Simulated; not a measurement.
The elements of this relaxed trial crystal are hidden behind letters.

```
lattice vectors (Å)
   1.8299    1.0565   21.1616
  -1.8299    1.0565   21.1616
   0.0000   -2.1130   21.1616
fractional positions
X 0.7240 0.7240 0.7240
X 0.1226 0.1226 0.1226
X 0.1597 0.1597 0.1597
X 0.4050 0.4050 0.4050
X 0.4420 0.4420 0.4420
X 0.8774 0.8774 0.8774
X 0.8403 0.8403 0.8403
X 0.2760 0.2760 0.2760
X 0.5950 0.5950 0.5950
X 0.5580 0.5580 0.5580
X 0.0185 0.0185 0.0185
X 0.9815 0.9815 0.9815
Z 0.6937 0.6937 0.6937
Z 0.3063 0.3063 0.3063
```

Theory: DFT PBE, scalar-relativistic, plane waves, PAW. The final run on the 14-atom cell used 420 eV, a Γ-centred 12×12×12 mesh, 0.10 eV smearing and no spin polarisation.

- Space group: R-3m (No. 166)
- Conventional cell: a = 3.660 Å, c = 63.485 Å
- Volume per atom: 17.53 Å³
- Density: 2.44 g/cm³
- Formation energy: +0.26 eV/atom
- Gap on the 12×12×12 mesh of the 14-atom cell: 0 eV (the bands overlap slightly)

Energies are uncorrected and count from the elements' standard states at the same level.

Problem. X is a p-block element of period 3 and Z is a p-block element of period 2. Which elements are they?

Solution. X = Si, Z = C, so the formula is Si6C. Density times volume gives a mean mass of 2.44 × 17.53/1.6605 = 25.8 u per atom, and this set has 25.8 u. Si on its first site has 1 C at 1.92 Å and 3 Si at 2.30 Å; Si on its second site is surrounded by 4 Si at 2.29–2.35 Å; around C lie 1 Si at 1.92 Å and 3 Si at 2.18 Å; 4 more sites not described. Other sets within the hints have nearly the same mass, so mass alone doesn't settle it; this one was computed.

The zero gap may come from the functional, which often closes small gaps, or the cell may be a true semimetal. A structure relaxed within its symmetry needn't be a true minimum. Another cell of the same search, in R-3, lies 63 meV/atom lower, so this cell isn't the stable form at this level.

Wall-clock times with 14 atoms in the input, where recorded: PBE single point (2 runs), 44 to 45 s each; PBE cell relaxation (3 runs), 30 s to 9.4 min each. They ran on one thread of Intel Xeon 6975P-C (Granite Rapids). Launch command: `dft run input.yaml --threads 1 --pin off --max-ram 2560MiB --backend cpu --events-out ev --progress --plain --runs-dir out`. This isn't a like-for-like benchmark. The hosts were shared, so the times are rough. The program was a development build.
